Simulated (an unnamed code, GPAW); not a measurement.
# 1,4-diethynylbenzene between two Al chains: relaxation, then transmission at several levels, part 3 of 4

Aim: the conductance of 1,4-diethynylbenzene between two Al chains after relaxation, and whether geometry, basis or functional moves it most.

GPAW 26.7.0 and the unnamed code; unnamed-code plane waves; relaxation of the junction with the lead ends held (the session's first sound run).

So far, transmission at the Fermi level (one spin): step 3 (plane-wave reference (PBE)) 0.0544. Also open channels of the lead at the Fermi level (one spin): step 3 2.

## Step 4: Double-zeta polarised basis

The script solves lead and junction separately, takes H and S in the orbital basis, and joins semi-infinite leads through their self-energies; the dzp basis is the working standard.

This step: GPAW LCAO, PAW setups; Landauer transmission from Green's functions with principal layers (ASE), zero bias (GPAW 26.7.0).

run.py reads:

```python
import json
import numpy as np
from ase import Atoms
from ase.transport.calculators import TransportCalculator
from gpaw import GPAW, FermiDirac
from gpaw.lcao.tools import get_lcao_hamiltonian
from scipy.linalg import eigh

# The junction with lead layers at both ends, along the third cell vector
device = Atoms(
    ['Al', 'Al', 'Al', 'Al', 'Al', 'Al', 'Al', 'C', 'C', 'C', 'H', 'H', 'C', 'C', 'C', 'C', 'H', 'H', 'C', 'C', 'C', 'Al', 'Al', 'Al', 'Al', 'Al', 'Al', 'Al'],
    positions=[
        [5.40510, 4.50000, 1.20000],
        [5.40510, 4.50000, 3.60000],
        [5.40510, 4.50000, 6.00000],
        [5.40510, 4.50000, 8.40000],
        [5.40510, 4.50000, 10.80000],
        [4.35021, 4.14381, 13.18347],
        [5.59316, 4.52890, 15.51770],
        [5.32521, 4.38488, 17.43582],
        [5.34858, 4.38480, 18.67598],
        [5.36551, 4.37784, 20.10226],
        [7.52489, 4.33755, 20.27313],
        [3.21164, 4.41746, 20.33095],
        [6.58473, 4.35461, 20.82352],
        [4.16624, 4.39935, 20.85588],
        [6.60301, 4.35089, 22.21299],
        [4.18585, 4.39826, 22.24553],
        [7.55614, 4.33011, 22.74024],
        [3.24683, 4.41525, 22.79782],
        [5.40437, 4.37429, 22.96703],
        [5.42331, 4.37404, 24.39421],
        [5.45232, 4.36267, 25.63423],
        [5.20199, 4.56903, 27.55008],
        [6.37374, 3.98187, 29.88621],
        [5.40510, 4.50000, 32.28063],
        [5.40510, 4.50000, 34.68063],
        [5.40510, 4.50000, 37.08063],
        [5.40510, 4.50000, 39.48063],
        [5.40510, 4.50000, 41.88063]],
    cell=[[10.81021, 0.0, 0.0], [0.0, 9.0, 0.0], [0.0, 0.0, 43.08063]],
    pbc=True)

# One principal layer of the lead: the first 4 atoms of the device
lead = Atoms(
    ['Al', 'Al', 'Al', 'Al'],
    positions=[
        [5.40510, 4.50000, 1.20000],
        [5.40510, 4.50000, 3.60000],
        [5.40510, 4.50000, 6.00000],
        [5.40510, 4.50000, 8.40000]],
    cell=[[10.81021, 0.0, 0.0], [0.0, 9.0, 0.0], [0.0, 0.0, 9.6]],
    pbc=True)

settings = dict(mode='lcao', basis='dzp', xc='PBE', h=0.2,
                occupations=FermiDirac(0.1), maxiter=250,
                mixer=dict(beta=0.1, nmaxold=8, weight=100.0),
                convergence=dict(density=0.0001))
energies = np.arange(-2, 2 + 1e-9, 0.025)
eta = 0.0001
n1, n2 = 1, 1
# k and -k transmit alike, so half of the mesh across the current serves
mesh = [(i, j) for i in range(n1) for j in range(n2) if (i, j) <= (-i % n1, -j % n2)]
weights = np.array([1 if (i, j) == (-i % n1, -j % n2) else 2 for i, j in mesh]) / (n1 * n2)

# [... helper functions left out ...]
fermi_lead = ground_state(lead, (1, 1, 12), 'lead.txt')
fermi_device = ground_state(device, (1, 1, 2), 'device.txt')
# [... loop over the mesh left out, but for ...]
        # Shift the lead onto the potential of the device's first layer
        shift = ((H[:, 0, 0] - H0[:, 0, 0]) / S0[0, 0]).real.mean()
# [...]
kT = 8.617333e-5 * 300
bias = [0.1, 0.2, 0.5, 1.0, 1.5, 2.0]
# [... integrals and printing left out ...]
```

Launch:

```sh
OMP_NUM_THREADS=1 OPENBLAS_NUM_THREADS=1 python run.py
```

Numbers of over 12 decimals in the logs are rounded to 6 here.

The log of the run:

```text
basis functions: device 332, principal layer 52
Fermi level: lead -3.3034 eV, device -3.1074 eV; lead shifted by 0.0135 eV
largest coupling past the next layer 1.20e-15 eV, largest misfit of the first layer 0.043 eV
  E-E_F (eV)   T (one spin)  channels
    -2.000    4.0918e-05    1.0000
    -1.975    7.9897e-06    1.0000
    -1.950    2.7572e-06    1.0000
    -1.925    1.3771e-06    1.0000
    -1.900    9.5879e-07    1.0000
    -1.875    8.8570e-07    1.0000
    -1.850    9.9500e-07    1.0000
    -1.825    1.2431e-06    1.0000
    -1.800    1.6195e-06    1.0000
    -1.775    2.1193e-06    1.0000
    -1.750    2.7325e-06    1.0000
    -1.725    3.4407e-06    1.0000
    -1.700    4.2163e-06    1.0000
    -1.675    5.0240e-06    1.0000
    -1.650    5.8236e-06    1.0000
    -1.625    6.5732e-06    1.0000
[...]
1.825    8.5874e-01    3.0000
     1.850    8.6422e-01    3.0000
     1.875    8.7061e-01    3.0000
     1.900    8.7773e-01    3.0000
     1.925    8.8543e-01    3.0000
     1.950    8.9350e-01    3.0000
     1.975    9.0176e-01    3.0000
     2.000    9.1002e-01    3.0000
conductance at 300 K: 0.062968 G0 a cell; thermopower -58.15 uV/K
current from the zero-bias T(E) at 0.1 V: 0.49921 uA
current from the zero-bias T(E) at 0.2 V: 1.0685 uA
current from the zero-bias T(E) at 0.5 V: 4.0133 uA
current from the zero-bias T(E) at 1.0 V: 14.978 uA
current from the zero-bias T(E) at 1.5 V: 28.439 uA
current from the zero-bias T(E) at 2.0 V: 44.655 uA
```

This step gave:

- conductance: 0.06297 G₀
- thermopower: -58.15 μV/K
- largest coupling past the next principal layer: 1.20e-15 eV
- largest misfit of the first principal layer: 0.04325 eV
- shift that aligns the lead: 0.01348 eV
- basis functions of the junction: 332
- basis functions of a principal layer: 52
- transmission at the Fermi level (one spin): 0.05924

One spin. Transmission, zone mean against energy, zero at the Fermi level:

```tsv
energy (eV)	transmission, zone mean
-2.000	4.1e-5
-1.800	1.6e-6
-1.600	7.2e-6
-1.400	6.4e-6
-1.200	0
-1.000	0
-0.800	0
-0.600	6.2e-12
-0.400	2.4e-10
-0.200	0.00889
0.000	0.0592
0.200	0.267
0.400	0.630
0.600	0.684
0.800	0.768
1.000	0.935
1.200	1.00
1.400	0.950
1.600	0.867
1.800	0.854
2.000	0.910
```

Crossings of the lead's bands, unfolded to its shortest repeat. Table of open channels, zone mean by energy, zero at the Fermi level:

```tsv
energy (eV)	open channels, zone mean
-2.000	1
-1.900	1
-1.800	1
-1.700	1
-1.600	1
-1.500	1
-1.400	1
-1.300	1
-1.200	0
-1.100	0
-1.000	0
-0.900	0
-0.800	0
-0.700	0
-0.600	0
-0.500	0
-0.400	0
-0.300	2
-0.200	2
-0.100	2
0.000	2
0.100	2
0.200	2
0.300	2
0.400	2
0.500	2
0.600	2
0.700	2
0.800	2
0.900	2
1.000	3
1.100	3
1.200	3
1.300	3
1.400	3
1.500	3
1.600	3
1.700	3
1.800	3
1.900	3
2.000	3
```

Not self-consistent under bias; the bias window is split evenly. Table of current through one cell, from the zero-bias transmission by bias:

```tsv
bias (V)	current through one cell, from the zero-bias transmission (μA)
0.100	0.499
0.200	1.07
0.500	4.01
1.000	15.0
1.500	28.4
2.000	44.7
```

The transmission of the three most open eigenchannels by energy, zero at the Fermi level:

```tsv
energy (eV)	channel 1	channel 2	channel 3
-0.400	2.4e-10	0	0
-0.200	0.00887	2.3e-5	0
0.000	0.0592	5.1e-5	0
0.200	0.267	8.7e-5	0
0.400	0.629	1.6e-4	0
0.600	0.684	3.8e-4	0
0.800	0.766	0.00112	0
1.000	0.932	0.00322	4.7e-9
1.200	0.997	0.00397	4.1e-8
1.400	0.946	0.00400	1.7e-7
1.600	0.864	0.00327	6.1e-7
1.800	0.852	0.00221	1.8e-6
2.000	0.909	0.00146	4.0e-6
```

At the Fermi level T is 0.0592 against 0.0544 in plane waves. Couplings past the next layer reach 1.2e-15 eV, small enough to drop; the matrix elements of the cell's first layer differ from the bulk lead's by up to 0.043 eV. That layer keeps its own values in the calculation, and only beyond it is the lead taken as perfect. The Fermi levels of lead and junction count from different zeros of potential, one for each periodic cell; with both set to zero, the small remaining shift is what aligns them. By hand: G = 0.06297 × 77.48 μS = 4.88 μS, a resistance of 205 kΩ; at 0.1 V a linear junction would pass 0.488 μA, and the integral over the bias window gives 0.499 μA. Mott's formula, S = -(π²/3)(k_B²T/e) d ln T/dE, has the prefactor 7.33 μV/K·eV at 300 K; T = 0.04881 at -0.025 eV and 0.07168 at 0.025 eV give a slope of 7.68 per eV and S = -56.3 μV/K, beside -58.2 μV/K from the thermal integral, which interpolates the same grid.

## Step 5: GPAW, szp: basis = "szp(dzp)"

One radial function a shell plus polarisation makes the matrices smaller; the question is what that costs.

Changes to run.py since step 4:

```diff
@@ -54,3 +54,3 @@
 
-settings = dict(mode='lcao', basis='dzp', xc='PBE', h=0.2,
+settings = dict(mode='lcao', basis='szp(dzp)', xc='PBE', h=0.2,
                 occupations=FermiDirac(0.1), maxiter=250,
```

The log of the run:

```text
basis functions: device 232, principal layer 36
Fermi level: lead -3.7785 eV, device -3.6813 eV; lead shifted by 0.0221 eV
largest coupling past the next layer 1.35e-15 eV, largest misfit of the first layer 0.051 eV
  E-E_F (eV)   T (one spin)  channels
    -2.000    3.6920e-07    1.0000
    -1.975    5.5042e-07    1.0000
    -1.950    7.7576e-07    1.0000
[...]
1.975    8.0075e-01    3.0000
     2.000    8.1546e-01    3.0000
conductance at 300 K: 0.093317 G0 a cell; thermopower -73.75 uV/K
current from the zero-bias T(E) at 0.1 V: 0.75056 uA
current from the zero-bias T(E) at 0.2 V: 1.6736 uA
current from the zero-bias T(E) at 0.5 V: 7.3764 uA
current from the zero-bias T(E) at 1.0 V: 25.46 uA
current from the zero-bias T(E) at 1.5 V: 44.708 uA
current from the zero-bias T(E) at 2.0 V: 62.752 uA
```

Numbers from this step:

```
conductance                                    : 0.09332 G₀
thermopower                                    : -73.75 μV/K
largest coupling past the next principal layer : 1.35e-15 eV
largest misfit of the first principal layer    : 0.05081 eV
shift that aligns the lead                     : 0.02212 eV
basis functions of the junction                : 232
basis functions of a principal layer           : 36
transmission at the Fermi level (one spin)     : 0.08440
```

One spin. Transmission, zone mean against energy, zero at the Fermi level:

```tsv
energy (eV)	transmission, zone mean
-2.000	3.7e-7
-1.800	2.8e-6
-1.600	4.4e-6
-1.400	1.1e-6
-1.200	0
-1.000	0
-0.800	0
-0.600	1.0e-11
-0.400	6.3e-12
-0.200	0.00784
0.000	0.0844
0.200	0.558
0.400	0.986
0.600	0.995
0.675	0.997
0.800	0.974
1.000	0.857
1.200	0.716
1.400	0.624
1.600	0.612
1.800	0.690
2.000	0.815
```

The conductance, 0.0933 G₀, lies 48 % above that of the dzp run.

## Step 6: GPAW, sz: basis = "sz(dzp)"

One function for each valence shell of the setup, as for a first survey of a large system.

Changes to run.py since step 5:

```diff
@@ -54,3 +54,3 @@
 
-settings = dict(mode='lcao', basis='szp(dzp)', xc='PBE', h=0.2,
+settings = dict(mode='lcao', basis='sz(dzp)', xc='PBE', h=0.2,
                 occupations=FermiDirac(0.1), maxiter=250,
```

The log of the run:

```text
basis functions: device 100, principal layer 16
Fermi level: lead -4.0352 eV, device -3.9047 eV; lead shifted by 0.0295 eV
largest coupling past the next layer 7.25e-16 eV, largest misfit of the first layer 0.064 eV
  E-E_F (eV)   T (one spin)  channels
    -2.000    9.4270e-07    1.0000
    -1.975    7.3400e-07    1.0000
    -1.950    5.3512e-07    1.0000
[...]
1.975    7.7253e-01    3.0000
     2.000    7.8266e-01    3.0000
conductance at 300 K: 0.097344 G0 a cell; thermopower -67.45 uV/K
current from the zero-bias T(E) at 0.1 V: 0.77824 uA
current from the zero-bias T(E) at 0.2 V: 1.7068 uA
current from the zero-bias T(E) at 0.5 V: 7.121 uA
current from the zero-bias T(E) at 1.0 V: 24.9 uA
current from the zero-bias T(E) at 1.5 V: 44.138 uA
current from the zero-bias T(E) at 2.0 V: 63.249 uA
```

This step gave:

| Item | Value |
| --- | --- |
| conductance | 0.09734 G₀ |
| thermopower | -67.45 μV/K |
| largest coupling past the next principal layer | 7.25e-16 eV |
| largest misfit of the first principal layer | 0.06382 eV |
| shift that aligns the lead | 0.02955 eV |
| basis functions of the junction | 100 |
| basis functions of a principal layer | 16 |
| transmission at the Fermi level (one spin) | 0.08955 |

The conductance, 0.0973 G₀, lies 55 % above that of the dzp run.

## Step 7: RPBE in the dzp basis: xc = "RPBE"

Back in the dzp basis, the functional changes from PBE to RPBE, to set the spread between functionals beside that between bases.

Changes to run.py since step 6:

```diff
@@ -54,3 +54,3 @@
 
-settings = dict(mode='lcao', basis='sz(dzp)', xc='PBE', h=0.2,
+settings = dict(mode='lcao', basis='dzp', xc='RPBE', h=0.2,
                 occupations=FermiDirac(0.1), maxiter=250,
```

The log of the run:

```text
basis functions: device 332, principal layer 52
Fermi level: lead -3.2483 eV, device -3.0466 eV; lead shifted by 0.0116 eV
largest coupling past the next layer 1.40e-15 eV, largest misfit of the first layer 0.042 eV
  E-E_F (eV)   T (one spin)  channels
    -2.000    1.2944e-04    1.0000
    -1.975    2.1850e-05    1.0000
    -1.950    7.7370e-06    1.0000
[...]
1.975    8.9198e-01    3.0000
     2.000    9.0024e-01    3.0000
conductance at 300 K: 0.056975 G0 a cell; thermopower -57.99 uV/K
current from the zero-bias T(E) at 0.1 V: 0.45195 uA
current from the zero-bias T(E) at 0.2 V: 0.96895 uA
current from the zero-bias T(E) at 0.5 V: 3.6885 uA
current from the zero-bias T(E) at 1.0 V: 14.194 uA
current from the zero-bias T(E) at 1.5 V: 27.162 uA
current from the zero-bias T(E) at 2.0 V: 42.826 uA
```

This step gave:

| Item | Value |
| --- | --- |
| conductance | 0.05698 G₀ |
| thermopower | -57.99 μV/K |
| largest coupling past the next principal layer | 1.40e-15 eV |
| largest misfit of the first principal layer | 0.04244 eV |
| shift that aligns the lead | 0.01162 eV |
| basis functions of the junction | 332 |
| basis functions of a principal layer | 52 |
| transmission at the Fermi level (one spin) | 0.05352 |

One spin. Table of transmission, zone mean by energy, zero at the Fermi level:

```tsv
energy (eV)	transmission, zone mean
-2.000	1.3e-4
-1.900	2.7e-6
-1.800	2.7e-6
-1.700	5.3e-6
-1.600	8.1e-6
-1.500	8.8e-6
-1.400	6.4e-6
-1.300	7.8e-7
-1.200	0
-1.100	0
-1.000	0
-0.900	0
-0.800	0
-0.700	0
-0.600	4.6e-12
-0.500	7.1e-9
-0.400	2.8e-10
-0.300	0.00221
-0.200	0.00852
-0.100	0.0239
0.000	0.0535
0.100	0.115
0.200	0.246
0.300	0.448
0.400	0.607
0.500	0.658
0.600	0.661
0.700	0.676
0.800	0.734
0.900	0.832
1.000	0.928
1.100	0.973
1.200	1.000
1.225	1.00
1.300	0.993
1.400	0.957
1.500	0.910
1.600	0.869
1.700	0.847
1.800	0.848
1.900	0.869
2.000	0.900
```

The conductance, 0.0570 G₀, lies 10 % below that of the dzp run.

## Step 8: Without the relaxation: geometry = "as built"

The dzp basis with PBE on the structure as first built shows what the relaxation was worth.

Changes to run.py since step 7:

```diff
@@ -17,20 +17,20 @@
         [5.40510, 4.50000, 10.80000],
-        [4.35021, 4.14381, 13.18347],
-        [5.59316, 4.52890, 15.51770],
-        [5.32521, 4.38488, 17.43582],
-        [5.34858, 4.38480, 18.67598],
-        [5.36551, 4.37784, 20.10226],
-        [7.52489, 4.33755, 20.27313],
-        [3.21164, 4.41746, 20.33095],
-        [6.58473, 4.35461, 20.82352],
-        [4.16624, 4.39935, 20.85588],
-        [6.60301, 4.35089, 22.21299],
-        [4.18585, 4.39826, 22.24553],
-        [7.55614, 4.33011, 22.74024],
-        [3.24683, 4.41525, 22.79782],
-        [5.40437, 4.37429, 22.96703],
-        [5.42331, 4.37404, 24.39421],
-        [5.45232, 4.36267, 25.63423],
-        [5.20199, 4.56903, 27.55008],
-        [6.37374, 3.98187, 29.88621],
+        [5.40510, 4.50000, 13.20000],
+        [5.40510, 4.50000, 15.60000],
+        [5.40509, 4.50005, 17.51000],
+        [5.40509, 4.50009, 18.71083],
+        [5.40509, 4.50010, 20.14147],
+        [7.56018, 4.50011, 20.30539],
+        [3.25000, 4.50011, 20.30539],
+        [6.61407, 4.50011, 20.84129],
+        [4.19611, 4.50011, 20.84129],
+        [6.61407, 4.50011, 22.23935],
+        [4.19612, 4.50010, 22.23935],
+        [7.56018, 4.50010, 22.77524],
+        [3.25000, 4.50010, 22.77524],
+        [5.40509, 4.50010, 22.93916],
+        [5.40509, 4.50007, 24.36980],
+        [5.40510, 4.50005, 25.57063],
+        [5.40510, 4.50000, 27.48063],
+        [5.40510, 4.50000, 29.88063],
         [5.40510, 4.50000, 32.28063],
@@ -54,3 +54,3 @@
 
-settings = dict(mode='lcao', basis='dzp', xc='RPBE', h=0.2,
+settings = dict(mode='lcao', basis='dzp', xc='PBE', h=0.2,
                 occupations=FermiDirac(0.1), maxiter=250,
```

The log of the run:

```text
basis functions: device 332, principal layer 52
Fermi level: lead -3.3034 eV, device -3.1251 eV; lead shifted by -0.0067 eV
largest coupling past the next layer 1.20e-15 eV, largest misfit of the first layer 0.040 eV
  E-E_F (eV)   T (one spin)  channels
    -2.000    8.9245e-07    1.0000
    -1.975    8.3102e-07    1.0000
    -1.950    7.7280e-07    1.0000
[...]
1.975    7.0523e-01    3.0000
     2.000    6.9617e-01    3.0000
conductance at 300 K: 0.2587 G0 a cell; thermopower -5.53 uV/K
current from the zero-bias T(E) at 0.1 V: 1.9911 uA
current from the zero-bias T(E) at 0.2 V: 3.9072 uA
current from the zero-bias T(E) at 0.5 V: 8.8335 uA
current from the zero-bias T(E) at 1.0 V: 14.771 uA
current from the zero-bias T(E) at 1.5 V: 21.721 uA
current from the zero-bias T(E) at 2.0 V: 33.197 uA
```

Numbers from this step:

```
conductance                                    : 0.2587 G₀
thermopower                                    : -5.530 μV/K
largest coupling past the next principal layer : 1.20e-15 eV
largest misfit of the first principal layer    : 0.04022 eV
shift that aligns the lead                     : -0.006744 eV
transmission at the Fermi level (one spin)     : 0.2637
```

The conductance, 0.259 G₀, lies 311 % above that of the dzp run.

## Step 9: The ladder

Times are wall times on the hardware named with each run. Results by setting:

```tsv
no.	run	conductance (G₀)	time	memory (GiB)
1	pw PBE	0.05808	1.8 min	4.0
2	dzp	0.06297	-	-
3	szp	0.09332	-	-
4	sz	0.09734	-	-
5	dzp RPBE	0.05698	-	-
6	asbuilt	0.2587	-	-
```

## Step 10: Comparison

The curves are compared point by point over the common energies.

This step: comparison of transmission over codes, levels and geometry (GPAW 26.7.0).

Ladder, by row:

```tsv
step	code	T at the Fermi level (sum over the listed spins)	conductance (G0)	r.m.s. T(E) from the first	wall time (s)	peak memory (GiB)	threads
pw-pbe	unnamed code	0.05435	0.05808	0	109.5	4.001	4
dzp	GPAW	0.05924	0.06297	0.03437	-	-	1
szp	GPAW	0.0844	0.09332	0.1641	-	-	1
sz	GPAW	0.08955	0.09734	0.1351	-	-	1
dzp-RPBE	GPAW	0.05352	0.05698	0.03995	-	-	1
asbuilt	GPAW	0.2637	0.2587	0.1634	-	-	1
```

Transmission, zone mean, sum over the listed spins against energy, zero at the Fermi level:

```tsv
energy (eV)	pw-pbe	dzp	szp	sz	dzp-RPBE	asbuilt
-2.000	1.2e-5	4.1e-5	3.7e-7	9.4e-7	1.3e-4	8.9e-7
-1.800	2.5e-6	1.6e-6	2.8e-6	2.8e-10	2.7e-6	4.8e-7
-1.600	8.4e-6	7.2e-6	4.4e-6	0	8.1e-6	2.2e-7
-1.400	7.8e-6	6.4e-6	1.1e-6	0	6.4e-6	5.5e-8
-1.200	0	2.1e-13	2.8e-14	0	1.8e-13	0
-1.000	0	3.8e-14	1.5e-14	0	3.2e-14	0
-0.800	0	8.3e-14	5.3e-14	1.4e-14	6.8e-14	0
-0.600	0	6.2e-12	1.0e-11	1.6e-11	4.6e-12	0
-0.400	3.0e-5	2.4e-10	6.3e-12	4.8e-10	2.8e-10	0.00604
-0.200	0.00855	0.00889	0.00784	0.0101	0.00852	0.154
0.000	0.0544	0.0592	0.0844	0.0895	0.0535	0.264
0.200	0.254	0.267	0.558	0.516	0.246	0.247
0.400	0.625	0.630	0.986	0.981	0.607	0.254
0.600	0.713	0.684	0.995	0.991	0.661	0.335
0.675	0.735	0.696	0.997	0.994	0.669	0.386
0.800	0.821	0.768	0.974	0.998	0.734	0.501
1.000	0.977	0.935	0.857	0.960	0.928	0.746
1.125	1.00	0.990	0.765	0.901	0.982	0.894
1.200	0.990	1.00	0.716	0.860	1.000	0.957
1.400	0.886	0.950	0.624	0.758	0.957	0.990
1.600	0.788	0.867	0.612	0.703	0.869	0.895
1.800	0.780	0.854	0.690	0.715	0.848	0.782
2.000	0.850	0.910	0.815	0.783	0.900	0.696
```

[end of part 3 of 4]

[Logs are printed without paths, hosts, clocks, repeated set-up lines and the standing remarks that a program may print on its own settings, such as how far it seeks lower states.]

[Hosts, paths, dates, database ids (printed as entryN), source tags and the programs' standing remarks are cut or masked in the printed files.]
